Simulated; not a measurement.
# LaSi2 (ThSi2 type): from the first guess to the electronic structure

What volume does LaSi2 (ThSi2 type) take, and is it a metal or an insulator at this level? The pressure is brought towards zero step by step, and the electronic structure follows.

Method: DFT PBE, scalar-relativistic, plane waves, PAW.

3 further runs of the same task are left out: 3 that didn't finish.

**Experimental background.**

From a printed reference work, data compilation, original work of 1971, for a bulk crystal of LaSi2: lattice constant a 4.322 Å; lattice constant c 13.86 Å.

The runs below are set against these values where they give the same quantity.

### Step 1. The structure to begin with

The structure is tetragonal, space group I4_1/amd (No. 141). Conventional cell: a = 4.183 Å, b = 4.183 Å, c = 14.545 Å, α = 90.00°, β = 90.00°, γ = 90.00°. La (site symmetry -4m2) is surrounded by 12 Si at 3.20 Å. Around Si (site symmetry 2mm) lie 3 Si at 2.41 to 2.43 Å and 6 La at 3.20 Å.

Structure file:

```cif
data_structure
_symmetry_space_group_name_H-M 'I4_1/amd:1'
_symmetry_Int_Tables_number 141
_cell_length_a 4.1832
_cell_length_b 4.1832
_cell_length_c 14.5447
_cell_angle_alpha 90.000
_cell_angle_beta 90.000
_cell_angle_gamma 90.000
_cell_volume 254.52
loop_
_atom_site_label
_atom_site_type_symbol
_atom_site_symmetry_multiplicity
_atom_site_Wyckoff_symbol
_atom_site_fract_x
_atom_site_fract_y
_atom_site_fract_z
_atom_site_occupancy
La1 La 4 a 0.00000 0.00000 0.00000 1
Si1 Si 8 e 0.00000 0.00000 0.41650 1
```

### Step 2. Full relaxation

Input file input.yaml:

```yaml
crystal:
  lattice:
    - [-2.0915777704, 2.0915777704, 7.2723642015]
    - [2.0915777704, -2.0915777704, 7.2723642015]
    - [2.0915777704, 2.0915777704, -7.2723642015]
  atoms:
    - { symbol: La, position: [0.0, 0.0, 0.0] }
    - { symbol: La, position: [0.75, 0.25, 0.5] }
    - { symbol: Si, position: [0.4165, 0.4165, 0.0] }
    - { symbol: Si, position: [0.1665, 0.6665, 0.5] }
    - { symbol: Si, position: [0.3335, 0.8335, 0.5] }
    - { symbol: Si, position: [0.5835, 0.5835, 0.0] }
basis:
  ecutwfc: 420
  ecutrho_ratio: 4
kpoints:
  mp_grid: { grid: [10, 10, 10] }
hamiltonian:
  xc: pbe
scf:
  occupations: { method: gaussian, width: 0.05 }
output:
  forces: true
  stress: true
  eigenvalues: true
relax:
  f_tol: 0.01
  max_steps: 60
  cell: { stress_tol: 0.04 }
```

Command:

```sh
$ dft run input.yaml --threads 4 --pin off --max-ram 8192MiB --backend cpu --events-out ev --progress --plain --runs-dir out
```

Output:

```text
Warning: RAYON_NUM_THREADS=4 ignored (pool sized by the plan → 4); use --threads N
basis.fft_grid_basis auto: the FFT boxes are laid along the combinations [[1, 0, 1], [0, 1, 1], [0, 0, 1]] of the cell's own vectors, 4.183, 4.183 and 7.851 Å long. The dense box has 30×30×54 points. Along the cell's own vectors, as sized, it would have 54×54×54, 3.24 times as many. Of the 16 symmetry operations that the crystal satisfies within crystal.symmetry.tolerance (time reversal apart; of a slab, those that keep its plane) the dense box along the cell's own vectors carries 16, and the one as laid loses 12 of those. basis.fft_grid_basis: typed keeps the cell's own vectors: state it where this run's energies or levels are differenced outside the engine with another run's, or held beside a run that keeps those vectors.
Engine: dft, x86_64-unknown-linux-gnu
Pseudopotentials: kind: paw
Pseudopotential: La, paw, valence charge 11, recommended cutoff 420 eV (normal), La.paw
Pseudopotential: Si, paw, valence charge 4, recommended cutoff 420 eV (normal), Si.paw
Functional definition: PBE
  parameter kappa = 0.804
  parameter beta = 0.06672455060314922
  exchange = pbe_x(kappa = kappa, mu = beta*pi^2/3)
  correlation = pbe_c(beta = beta)
Crystal: 6 atoms, lattice volume = 127.258 Å³
Basis set: ecut = 420 eV, 2453 PW (Γ), FFT grids on a1+a3, a2+a3, a3, exchange–correlation on 60×60×108 points (8 copies of the dense FFT grid, shifted against one another)
Bands: 25, of which v1, the nominal top of the filled ones, is band 19 counted from 1 (18 counted from 0)
Symmetry: 16 space group operations
Space group: I41/amd (ITA 141), of the structure as read, at distance tolerance 5.0e-5 Å
k-points: 102 of 1000
Non-local potential: La, projectors of the file, l = 0: 3, l = 1: 2, l = 2: 2, l = 3: 3
Non-local potential: Si, projectors of the file, l = 0: 2, l = 1: 2, l = 2: 2
PAW form: soft (Blöchl's): semilocal exchange-correlation on the pseudo side does not see the compensation charge
PAW one-centre angular grid: La, 590 points (default); XC on 64 Gauss nodes
PAW one-centre angular grid: Si, 110 points (default); XC on 64 Gauss nodes
Initial density: superposition of atomic densities (neutral atoms: chi_scale 0, normalization atom), corrected by the library's trained network
Initial wavefunctions: pseudopotential atomic-orbital guess
Functional: x = pbe(κ = 0.804, μ = 0.2195149727645171), c = pbe(β = 0.06672455060314922)
SCF iter   1: F=—  HF=-15047.343350 eV  |F-HF|=—  |Δ(HF+E_count)|=         —  Δρ=1.67e-3  dr2=3.53e-3  ethr=1.77e-3  ⟨swp⟩=6.9  Hψ=14387  notcnv=0
preconditioner: auto → Kerker (q_TF=auto, 2.231 Å⁻¹)  [metal: Δε(μ)=0.007 eV  Ē_g=9.966 eV  σ=0.050 eV  W_gap=0.08  n_scr=24 (ndim 8)  ℏωp=19.2 eV  f_vac=0.000  D(μ)=3.12/eV (n_scr^D=20)]
SCF iter   2: F=—  HF=-15047.342102 eV  |F-HF|=—  |Δ(HF+E_count)|=   1.25e-3  Δρ=9.53e-4  dr2=1.08e-3  ethr=9.28e-6  ⟨swp⟩=2.2  Hψ=5206  notcnv=0  defer=8
SCF iter   3: F=—  HF=-15047.342081 eV  |F-HF|=—  |Δ(HF+E_count)|=   2.03e-5  Δρ=1.63e-4  dr2=5.62e-5  ethr=2.85e-6  ⟨swp⟩=2.5  Hψ=4185  notcnv=0  defer=8
SCF iter   4: F=—  HF=-15047.342069 eV  |F-HF|=—  |Δ(HF+E_count)|=   1.26e-5  Δρ=8.41e-5  dr2=1.36e-5  ethr=1.48e-7  ⟨swp⟩=2.5  Hψ=3570  notcnv=0  defer=8
SCF iter   5: F=—  HF=-15047.342067 eV  |F-HF|=—  |Δ(HF+E_count)|=   1.52e-6  Δρ=1.29e-5  dr2=2.75e-7  ethr=3.58e-8  ⟨swp⟩=2.3  Hψ=3578  notcnv=0  defer=8
SCF iter   6: F=-15047.342067 eV  HF=-15047.342067 eV  |F-HF|=2.53e-9  |Δ(HF+E_count)|=   1.85e-9  Δρ=3.12e-6  dr2=1.51e-8  ethr=2.63e-10  ⟨swp⟩=10.9  Hψ=12499  notcnv=0
SCF 1 converged in 6 iterations: F = -15047.342067 eV  dr2 = 1.51e-8
relax step   1: F+E_penalty+E_count = -15047.34206733 eV  Δ(F+E_penalty+E_count) = +0.000e0 eV  max|allowed force component| = 2.584e-2 eV/Å  Δτ_max = 0.0000 Å  P = +1.660 GPa  Ω = 127.258 Å³  (6 SCF iters, dr2 threshold 1.00e-7 eV, accepted)
Crystal: 6 atoms, lattice volume = 131.192 Å³
Basis set: ecut = 420 eV, 2527 PW (Γ), FFT grids on a1+a3, a2+a3, a3, exchange–correlation on 60×60×108 points (8 copies of the dense FFT grid, shifted against one another)
Initial density: handed on by an earlier stage of this run
Initial wavefunctions: those handed on with the density
iter 1 solved again at ethr=5.40e-5 eV; its pass at ethr=3.10e-3 eV (dr2=2.05e-2 eV) is discarded
SCF iter   1: F=—  HF=-15047.397173 eV  |F-HF|=—  |Δ(HF+E_count)|=         —  Δρ=3.06e-3  dr2=2.09e-2  ethr=5.40e-5  ⟨swp⟩=1.4  Hψ=22852  notcnv=0
preconditioner: auto → Kerker (q_TF=auto, 2.219 Å⁻¹)  [metal: Δε(μ)=0.024 eV  Ē_g=9.932 eV  σ=0.050 eV  W_gap=0.26  n_scr=24 (ndim 8)  ℏωp=18.9 eV  f_vac=0.000  D(μ)=4.00/eV (n_scr^D=32)]
SCF iter   2: F=—  HF=-15047.392714 eV  |F-HF|=—  |Δ(HF+E_count)|=   4.46e-3  Δρ=1.83e-3  dr2=7.54e-3  ethr=5.40e-5  ⟨swp⟩=1.0  Hψ=2550  notcnv=0
SCF iter   3: F=—  HF=-15047.390474 eV  |F-HF|=—  |Δ(HF+E_count)|=   2.24e-3  Δρ=2.57e-4  dr2=9.22e-5  ethr=1.99e-5  ⟨swp⟩=2.1  Hψ=3682  notcnv=0
SCF iter   4: F=—  HF=-15047.390444 eV  |F-HF|=—  |Δ(HF+E_count)|=   3.00e-5  Δρ=7.66e-5  dr2=1.76e-5  ethr=2.43e-7  ⟨swp⟩=2.0  Hψ=4451  notcnv=0
SCF iter   5: F=—  HF=-15047.390440 eV  |F-HF|=—  |Δ(HF+E_count)|=   4.23e-6  Δρ=1.99e-5  dr2=9.83e-7  ethr=4.64e-8  ⟨swp⟩=2.7  Hψ=3959  notcnv=0
SCF iter   6: F=-15047.390440 eV  HF=-15047.390440 eV  |F-HF|=1.62e-9  |Δ(HF+E_count)|=   1.07e-7  Δρ=2.96e-6  dr2=1.60e-8  ethr=1.58e-9  ⟨swp⟩=9.2  Hψ=13864  notcnv=0
the search or the solves at the SCF's close seem to have found levels that the self-consistency loop had missed (the run counts 2). By its estimate they hold under 1e-12 electrons; where the run keeps them, the occupations were computed again with them
SCF 2 converged in 6 iterations: F = -15047.390440 eV  dr2 = 1.60e-8
relax step   2: F+E_penalty+E_count = -15047.39043986 eV  Δ(F+E_penalty+E_count) = -4.837e-2 eV  max|allowed force component| = 6.601e-2 eV/Å  Δτ_max = 0.0144 Å  P = -0.581 GPa  Ω = 131.192 Å³  energy of the carried Pulay correction = -3.871e-4 eV  (6 SCF iters, dr2 threshold 6.00e-7 eV, accepted)
Crystal: 6 atoms, lattice volume = 131.285 Å³
iter 1 solved again at ethr=1.62e-5 eV; its pass at ethr=3.10e-3 eV (dr2=6.15e-3 eV) is discarded
SCF iter   1: F=—  HF=-15047.411446 eV  |F-HF|=—  |Δ(HF+E_count)|=         —  Δρ=1.82e-3  dr2=6.29e-3  ethr=1.62e-5  ⟨swp⟩=1.9  Hψ=24244  notcnv=0
preconditioner: auto → Kerker (q_TF=auto, 2.219 Å⁻¹)  [metal: Δε(μ)=0.008 eV  Ē_g=9.946 eV  σ=0.050 eV  W_gap=0.09  n_scr=24 (ndim 8)  ℏωp=18.9 eV  f_vac=0.000  D(μ)=3.60/eV (n_scr^D=24)]
SCF iter   2: F=—  HF=-15047.410237 eV  |F-HF|=—  |Δ(HF+E_count)|=   1.21e-3  Δρ=1.13e-3  dr2=2.53e-3  ethr=1.62e-5  ⟨swp⟩=1.0  Hψ=2550  notcnv=0
SCF iter   3: F=—  HF=-15047.409521 eV  |F-HF|=—  |Δ(HF+E_count)|=   7.16e-4  Δρ=1.40e-4  dr2=2.27e-5  ethr=6.66e-6  ⟨swp⟩=2.4  Hψ=3863  notcnv=0
SCF iter   4: F=—  HF=-15047.409500 eV  |F-HF|=—  |Δ(HF+E_count)|=   2.06e-5  Δρ=3.45e-5  dr2=3.54e-6  ethr=5.99e-8  ⟨swp⟩=2.1  Hψ=4251  notcnv=0
SCF iter   5: F=-15047.409499 eV  HF=-15047.409499 eV  |F-HF|=1.76e-8  |Δ(HF+E_count)|=   8.77e-7  Δρ=7.50e-6  dr2=1.12e-7  ethr=1.58e-9  ⟨swp⟩=10.2  Hψ=15959  notcnv=0
the search or the solves at the SCF's close seem to have found levels that the self-consistency loop had missed (the run counts 2). By its estimate they hold under 1e-12 electrons; where the run keeps them, the occupations were computed again with them
SCF 3 converged in 5 iterations: F = -15047.409499 eV  dr2 = 1.12e-7
relax step   3: F+E_penalty+E_count = -15047.40949905 eV  Δ(F+E_penalty+E_count) = -1.906e-2 eV  max|allowed force component| = 1.307e-1 eV/Å  Δτ_max = 0.0099 Å  P = -0.583 GPa  Ω = 131.285 Å³  energy of the carried Pulay correction = -3.961e-4 eV  (5 SCF iters, dr2 threshold 6.00e-7 eV, accepted)
Crystal: 6 atoms, lattice volume = 130.533 Å³
Basis set: ecut = 420 eV, 2519 PW (Γ), FFT grids on a1+a3, a2+a3, a3, exchange–correlation on 60×60×108 points (8 copies of the dense FFT grid, shifted against one another)
iter 1 solved again at ethr=2.07e-5 eV; its pass at ethr=3.10e-3 eV (dr2=7.86e-3 eV) is discarded
SCF iter   1: F=—  HF=-15047.417600 eV  |F-HF|=—  |Δ(HF+E_count)|=         —  Δρ=2.41e-3  dr2=8.13e-3  ethr=2.07e-5  ⟨swp⟩=2.1  Hψ=25416  notcnv=0
preconditioner: auto → Kerker (q_TF=auto, 2.221 Å⁻¹)  [metal: Δε(μ)=0.039 eV  Ē_g=9.981 eV  σ=0.050 eV  W_gap=0.39  n_scr=24 (ndim 8)  ℏωp=19.0 eV  f_vac=0.000  D(μ)=2.41/eV (n_scr^D=12)]
SCF iter   2: F=—  HF=-15047.416013 eV  |F-HF|=—  |Δ(HF+E_count)|=   1.59e-3  Δρ=1.49e-3  dr2=3.22e-3  ethr=2.07e-5  ⟨swp⟩=1.0  Hψ=2550  notcnv=0
SCF iter   3: F=—  HF=-15047.415127 eV  |F-HF|=—  |Δ(HF+E_count)|=   8.85e-4  Δρ=1.61e-4  dr2=4.82e-5  ethr=8.48e-6  ⟨swp⟩=2.3  Hψ=3693  notcnv=0
SCF iter   4: F=—  HF=-15047.415121 eV  |F-HF|=—  |Δ(HF+E_count)|=   6.74e-6  Δρ=5.15e-5  dr2=6.42e-6  ethr=1.27e-7  ⟨swp⟩=2.2  Hψ=4296  notcnv=0
SCF iter   5: F=-15047.415119 eV  HF=-15047.415119 eV  |F-HF|=1.03e-7  |Δ(HF+E_count)|=   1.64e-6  Δρ=1.37e-5  dr2=3.83e-7  ethr=1.58e-9  ⟨swp⟩=9.0  Hψ=18524  notcnv=0
SCF 4 converged in 5 iterations: F = -15047.415119 eV  dr2 = 3.83e-7
relax step   4: F+E_penalty+E_count = -15047.41511895 eV  Δ(F+E_penalty+E_count) = -5.620e-3 eV  max|allowed force component| = 3.917e-2 eV/Å  Δτ_max = 0.0018 Å  P = +0.106 GPa  Ω = 130.533 Å³  energy of the carried Pulay correction = -3.231e-4 eV  (5 SCF iters, dr2 threshold 6.00e-7 eV, accepted)
Crystal: 6 atoms, lattice volume = 130.585 Å³
Basis set: ecut = 420 eV, 2535 PW (Γ), FFT grids on a1+a3, a2+a3, a3, exchange–correlation on 60×60×108 points (8 copies of the dense FFT grid, shifted against one another)
iter 1 solved again at ethr=5.48e-6 eV; its pass at ethr=3.10e-3 eV (dr2=2.08e-3 eV) is discarded
SCF iter   1: F=—  HF=-15047.418989 eV  |F-HF|=—  |Δ(HF+E_count)|=         —  Δρ=1.18e-3  dr2=2.14e-3  ethr=5.48e-6  ⟨swp⟩=2.2  Hψ=24002  notcnv=0
preconditioner: auto → Kerker (q_TF=auto, 2.221 Å⁻¹)  [metal: Δε(μ)=0.014 eV  Ē_g=9.956 eV  σ=0.050 eV  W_gap=0.16  n_scr=24 (ndim 8)  ℏωp=18.9 eV  f_vac=0.000  D(μ)=2.89/eV (n_scr^D=20)]
SCF iter   2: F=—  HF=-15047.418586 eV  |F-HF|=—  |Δ(HF+E_count)|=   4.04e-4  Δρ=7.33e-4  dr2=8.60e-4  ethr=5.48e-6  ⟨swp⟩=1.0  Hψ=2550  notcnv=0
SCF iter   3: F=—  HF=-15047.418347 eV  |F-HF|=—  |Δ(HF+E_count)|=   2.39e-4  Δρ=8.00e-5  dr2=1.01e-5  ethr=2.26e-6  ⟨swp⟩=2.7  Hψ=4145  notcnv=0
SCF iter   4: F=—  HF=-15047.418334 eV  |F-HF|=—  |Δ(HF+E_count)|=   1.27e-5  Δρ=2.33e-5  dr2=1.37e-6  ethr=2.65e-8  ⟨swp⟩=2.2  Hψ=4214  notcnv=0
SCF iter   5: F=-15047.418334 eV  HF=-15047.418334 eV  |F-HF|=2.94e-8  |Δ(HF+E_count)|=   3.28e-7  Δρ=7.27e-6  dr2=9.67e-8  ethr=1.58e-9  ⟨swp⟩=10.5  Hψ=16464  notcnv=0
SCF 5 converged in 5 iterations: F = -15047.418334 eV  dr2 = 9.67e-8
relax step   5: F+E_penalty+E_count = -15047.41833357 eV  Δ(F+E_penalty+E_count) = -3.215e-3 eV  max|allowed force component| = 1.195e-2 eV/Å  Δτ_max = 0.0024 Å  P = -0.064 GPa  Ω = 130.585 Å³  energy of the carried Pulay correction = -3.282e-4 eV  (5 SCF iters, dr2 threshold 6.00e-7 eV, accepted)
Crystal: 6 atoms, lattice volume = 130.483 Å³
iter 1 solved again at ethr=2.91e-8 eV; its pass at ethr=3.10e-3 eV (dr2=1.11e-5 eV) is discarded
SCF iter   1: F=—  HF=-15047.418419 eV  |F-HF|=—  |Δ(HF+E_count)|=         —  Δρ=1.13e-4  dr2=1.68e-5  ethr=2.91e-8  ⟨swp⟩=3.9  Hψ=22334  notcnv=0
preconditioner: auto → Kerker (q_TF=auto, 2.221 Å⁻¹)  [metal: Δε(μ)=0.023 eV  Ē_g=9.961 eV  σ=0.050 eV  W_gap=0.26  n_scr=24 (ndim 8)  ℏωp=19.0 eV  f_vac=0.000  D(μ)=2.93/eV (n_scr^D=20)]
SCF iter   2: F=—  HF=-15047.418404 eV  |F-HF|=—  |Δ(HF+E_count)|=   1.57e-5  Δρ=6.83e-5  dr2=6.08e-6  ethr=2.91e-8  ⟨swp⟩=1.0  Hψ=2551  notcnv=0
SCF iter   3: F=—  HF=-15047.418402 eV  |F-HF|=—  |Δ(HF+E_count)|=   1.57e-6  Δρ=6.39e-6  dr2=8.77e-8  ethr=1.60e-8  ⟨swp⟩=2.2  Hψ=3544  notcnv=0
SCF iter   4: F=-15047.418402 eV  HF=-15047.418402 eV  |F-HF|=1.84e-9  |Δ(HF+E_count)|=   7.16e-9  Δρ=1.70e-6  dr2=5.96e-9  ethr=1.04e-10  ⟨swp⟩=8.5  Hψ=14777  notcnv=0
SCF 6 converged in 4 iterations: F = -15047.418402 eV  dr2 = 5.96e-9
relax step   6: F+E_penalty+E_count = -15047.41840195 eV  Δ(F+E_penalty+E_count) = -6.838e-5 eV  max|allowed force component| = 3.693e-4 eV/Å  Δτ_max = 0.0004 Å  P = +0.009 GPa  Ω = 130.483 Å³  energy of the carried Pulay correction = -3.182e-4 eV  (4 SCF iters, dr2 threshold 3.97e-8 eV, accepted)
Initial wavefunctions: pseudopotential atomic-orbital guess (no wavefunctions were taken with the density)
iter 1 solved again at ethr=4.66e-7 eV; its pass at ethr=3.10e-3 eV (dr2=1.77e-4 eV) is discarded
SCF iter   1: F=—  HF=-15047.419262 eV  |F-HF|=—  |Δ(HF+E_count)|=         —  Δρ=4.19e-5  dr2=2.12e-7  ethr=4.66e-7  ⟨swp⟩=3.2  Hψ=21196  notcnv=0
eigensolver tolerance schedule: the retry pair's looser diagonalisation over-reported the residual by 833.23 of it (diagonalisation noise at 0.14 of the residual, at the tolerance the schedule requests for it); recorded, not acted on — ethr = c·dr2/N_el stays at c = 1.0e-1
preconditioner: auto → Kerker (q_TF=auto, 2.221 Å⁻¹)  [metal: Δε(μ)=0.023 eV  Ē_g=9.960 eV  σ=0.050 eV  W_gap=0.26  n_scr=24 (ndim 8)  ℏωp=19.0 eV  f_vac=0.000  D(μ)=2.93/eV (n_scr^D=20)]
SCF iter   2: F=—  HF=-15047.419252 eV  |F-HF|=—  |Δ(HF+E_count)|=   9.95e-6  Δρ=2.22e-5  dr2=5.99e-8  ethr=5.59e-10  ⟨swp⟩=2.5  Hψ=4540  notcnv=0
SCF iter   3: F=—  HF=-15047.419252 eV  |F-HF|=—  |Δ(HF+E_count)|=   8.59e-7  Δρ=7.20e-7  dr2=4.52e-10  ethr=1.58e-10  ⟨swp⟩=2.4  Hψ=4433  notcnv=0
SCF iter   4: F=—  HF=-15047.419252 eV  |F-HF|=—  |Δ(HF+E_count)|=  2.02e-10  Δρ=3.06e-7  dr2=1.17e-10  ethr=1.00e-12  ⟨swp⟩=8.4  Hψ=12357  notcnv=0
SCF iter   5: F=-15047.419252 eV  HF=-15047.419252 eV  |F-HF|=5.46e-12  |Δ(HF+E_count)|=  2.18e-11  Δρ=6.40e-8  dr2=7.55e-12  ethr=1.00e-12  ⟨swp⟩=4.6  Hψ=8902  notcnv=0
SCF 7 converged in 5 iterations: F = -15047.419252 eV  dr2 = 7.55e-12
relax step   7: F+E_penalty+E_count = -15047.41925244 eV  Δ(F+E_penalty+E_count) = -8.505e-4 eV  max|allowed force component| = 4.623e-4 eV/Å  Δτ_max = 0.0000 Å  P = +0.020 GPa  Ω = 130.483 Å³  stress off target by 2.68e-2 GPa  SCF on the basis re-selected at this cell (its energy is not comparable with the rows above)  (5 SCF iters)
basis re-selected at this cell: Δ(F+E_penalty+E_count) = -8.505e-4 eV, ΔP = +0.011 GPa vs the last step (what re-selecting the basis moved, of the pressure what is left beyond the Pulay correction that the steps carried, after the strain that the cell walked since its last selection, with what the two solves' SCF thresholds leave and, on support functions, any second-order correction that the steps lacked; it is no measure of the basis error at this ecutwfc). This SCF's stress stands 2.68e-2 GPa from its target on what of the cell is left free (relax.cell.stress_tol is 4.00e-2 GPa) and its largest allowed force component is 4.62e-4 eV/Å (relax.f_tol is 1.00e-2 eV/Å): within both
SCF converged after 5 iterations
Free energy (F): -15047.419252 eV
Harris-Foulkes:  -15047.419252 eV  (|F-HF|=5.46e-12)
Internal energy: -15047.415595 eV  (E = F + TS)
E sigma→0 (E₀):  -15047.417424 eV
Entropy (-TS):   -0.003657 eV (-0.610 meV/atom)
Fermi energy:    10.879573 eV
--- Per-component energies (eV) ---
  E_band       = -11.950100
  E_kinetic    = 548.228145
  E_local      = -673.416126  (includes V_loc(G=0)·N_el)
  E_nonlocal   = 294.336628
  E_hartree    = 220.934753
  E_xc         = -502.082117
  E_vxc        = -485.816364  (∫ρ·V_xc dr)
  E_paw        = -12884.030643  (= ΣΔE_a)
  E_vpaw       = -137.151953  (= ΣTr[D̂ρ^β])
  E_aug_tail   = 0.000024  (compensation charges beyond the density's cutoff)
  E_ewald      = -2051.386260
  E_smearing   = -0.003657  (= −TS)
  E_closure    = 0.000000  (closes the sum)
  Σ components = -15047.419252   (vs F -15047.419252, Δ=0.00e0)
--- Forces (eV/Å), atoms counted from 1 ---
  atom   1  La     0.00000000     0.00000000     0.00000000
  atom   2  La     0.00000000     0.00000000     0.00000000
  atom   3  Si     0.00000000    -0.00000000    -0.00046227
  atom   4  Si     0.00000000    -0.00000000    -0.00046227
  atom   5  Si    -0.00000000    -0.00000000     0.00046227
  atom   6  Si     0.00000000    -0.00000000     0.00046227
  max |Σ_I F_I| component: 3.30e-17 eV/Å
--- Stress (GPa, compression-positive) ---
        0.026779       0.000000       0.000000
        0.000000       0.026779      -0.000000
       -0.000000      -0.000000       0.005473
  P = ⅓ Tr σ = 0.0197 GPa (0.197 kbar)
--- Band table (eV; the first three rows and the last of 102) ---
  k-point 0: bands = ["-21.6694", "-21.6175", "-5.8719", "-5.3830", "-5.3830", "-5.3622", "-5.3622", "-5.2142", "-0.3934", "2.2473", "2.7230", "7.3182", "7.3182", "8.1073", "8.2492", "8.5754", "8.5754", "9.8820", "10.1538", "10.9242", "11.5654", "12.0381", "12.0381", "12.1734", "12.1734"]
  k-point 1: bands = ["-21.6654", "-21.6161", "-5.8420", "-5.4210", "-5.4194", "-5.4120", "-5.3878", "-5.2091", "-0.1945", "2.2444", "2.8056", "6.7126", "6.7413", "8.0263", "8.3586", "8.7062", "8.9614", "10.2674", "10.3297", "10.7933", "11.3095", "11.3311", "11.8454", "12.3138", "12.3389"]
  k-point 2: bands = ["-21.6544", "-21.6130", "-5.7661", "-5.5372", "-5.5073", "-5.4780", "-5.4493", "-5.2116", "0.2792", "2.2888", "2.7898", "5.9838", "6.1505", "7.3244", "8.1529", "8.9174", "9.7294", "10.3084", "10.6678", "10.7247", "10.7632", "10.9624", "12.0862", "12.6367", "12.7565"]
  k-point 101: bands = ["-21.6436", "-21.6436", "-5.5675", "-5.5675", "-5.4452", "-5.4452", "-5.2980", "-5.2980", "0.4678", "0.4678", "5.2950", "5.2950", "7.3648", "7.3648", "8.4899", "8.4899", "8.5884", "8.5884", "11.1417", "11.1417", "11.8467", "11.8467", "12.5268", "12.5268", "12.7441"]
--- Relaxed structure (6 steps of the walk, 6 accepted, 1 SCFs on fresh bases) ---
  F+E_penalty+E_count = -15047.41925244 eV   max|allowed force component| = 4.623e-4 eV/Å   (the final SCF, on the basis selected at the relaxed cell)
  cell:  # Å, volume = 130.4830 Å³
    - [-2.1656487443557007, 2.1656487443557007, 6.9553352675060784]
    - [2.1656487443557007, -2.1656487443557007, 6.9553352675060784]
    - [2.1656487443557007, 2.1656487443557007, -6.9553352675060784]
  atoms:
    - { symbol: La, position: [5.466458851112308e-20, 5.466458851112368e-20, 5.5075047188492e-34] }
    - { symbol: La, position: [0.75, 0.24999999999999997, 0.5] }
    - { symbol: Si, position: [0.41514603667000344, 0.41514603667000344, -4.831338504771967e-34] }
    - { symbol: Si, position: [0.16514603667000355, 0.6651460366700035, 0.5] }
    - { symbol: Si, position: [0.3348539633299965, 0.8348539633299965, 0.5] }
    - { symbol: Si, position: [0.5848539633299964, 0.5848539633299964, -8.458026877699311e-34] }
```

Run time: 46 s. Hardware: 4 threads of Intel Xeon Platinum 8488C (Sapphire Rapids), shared host; peak memory 0.72 GiB.

The steps of the relaxation:

```tsv
step	energy from step 1 (meV/atom)	largest force component (eV/Å)	pressure (GPa)	volume (Å³/atom)
1	0.0	0.026	1.66	21.210
2	-8.1	0.066	-0.58	21.865
3	-11.2	0.131	-0.58	21.881
4	-12.2	0.039	0.11	21.755
5	-12.7	0.012	-0.06	21.764
6	-12.7	0.000	0.01	21.747
7	-12.9	0.000	0.02	21.747
```

Step 1 is the start. Step 7 repeats the geometry before it on a plane-wave basis chosen anew for the final cell, which shifts the energy by -0.1 meV/atom. The run keeps the 16 symmetry operations that it found, so it can't reach a distortion that breaks them.

In short: volume 21.747 Å³/atom, pressure 0.02 GPa, a metal on this mesh.

### Step 3. The cell, before and after

How the cell compares, before and after:

| cell as typed | before | after | change |
| --- | --- | --- | --- |
| a (Å) | 7.851 | 7.600 | -3.2 % |
| b (Å) | 7.851 | 7.600 | -3.2 % |
| c (Å) | 7.851 | 7.600 | -3.2 % |
| α (°) | 149.10 | 146.89 | -2.21° |
| β (°) | 149.10 | 146.89 | -2.21° |
| γ (°) | 44.27 | 47.53 | +3.26° |
| volume (Å³/atom) | 21.210 | 21.747 | +2.5 % |
| shortest distance (Å) | 2.415 | 2.361 | -2.2 % |
| space group | I4_1/amd | I4_1/amd | same |

(Continued in part 2 of 2.)
